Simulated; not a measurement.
# CuS: the cost of one run

Computed with an electronic-structure code (DFT r²SCAN, scalar-relativistic, plane waves, PAW, unless a step's input says otherwise).

2 further runs of the same task are left out: 1 that didn't finish, 1 set aside as unsound or not needed. Runs told in other sessions of the task aren't counted.

### Step 1. The starting structure

It takes space group F-43m (No. 216, cubic). The conventional cell has a = 5.165 Å, b = 5.165 Å, c = 5.165 Å, α = 90.00°, β = 90.00°, γ = 90.00°. Around Cu (site symmetry -43m) lie 4 S at 2.24 Å. S (site symmetry -43m) has 4 Cu at 2.24 Å in its first shell of neighbours.

As a file:

```cif
data_structure
_symmetry_space_group_name_H-M 'P 1'
_symmetry_Int_Tables_number 1
_cell_length_a 3.6519
_cell_length_b 3.6519
_cell_length_c 3.6519
_cell_angle_alpha 60.000
_cell_angle_beta 60.000
_cell_angle_gamma 60.000
_cell_volume 34.44
loop_
_atom_site_label
_atom_site_type_symbol
_atom_site_fract_x
_atom_site_fract_y
_atom_site_fract_z
_atom_site_occupancy
Cu1 Cu 0.00000 0.00000 0.00000 1
S1 S 0.25000 0.25000 0.25000 1
```

An earlier run at r²SCAN left this cell at 17.220 Å³/atom and 0.00 GPa (12×12×12 mesh).

The changes: atom 2 (S) moved 0.08 Å along y; strain e6 = -0.02, atoms carried along; all atoms moved at random (σ = 0.15 Å), cell strained at random (1 %).

### Step 2. Atom 2 (S) moved 0.08 Å along y

File input.yaml:

```yaml
crystal:
  lattice:
    - [0.0, 2.5823088565, 2.5823088565]
    - [2.5823088565, 0.0, 2.5823088565]
    - [2.5823088565, 2.5823088565, 0.0]
  atoms:
    - { symbol: Cu, position: [0.0, 0.0, 0.0], spin: 0.05 }
    - { symbol: S, position: [0.2654900139, 0.2345099861, 0.2654900139] }
basis:
  ecutwfc: 500
  ecutrho_ratio: 4
kpoints:
  mp_grid: { grid: [12, 12, 12] }
hamiltonian:
  xc: r2scan
scf:
  occupations: { method: gaussian, width: 0.05 }
output:
  forces: true
  stress: true
  eigenvalues: true
  populations: true
  write_density: true
  write_potential: true
  elf: true
  volumetric_format: npy
magnetization:
  spin_polarized: true
checkpoint:
  read: start.run
  write: ck
  compress: false
  write_wavefunctions: false
  write_every: 100000
```

start.run holds the converged state of the cell before the atoms were moved.

Command:

```console
$ dft run input.yaml --threads 2 --pin off --max-ram 2662MiB --backend cpu --events-out ev --progress --plain --runs-dir out
```

Q: Estimate wall time and peak memory on 2 threads of Arm Neoverse V2, shared host.

About 50 s, with a peak of 0.74 GiB.
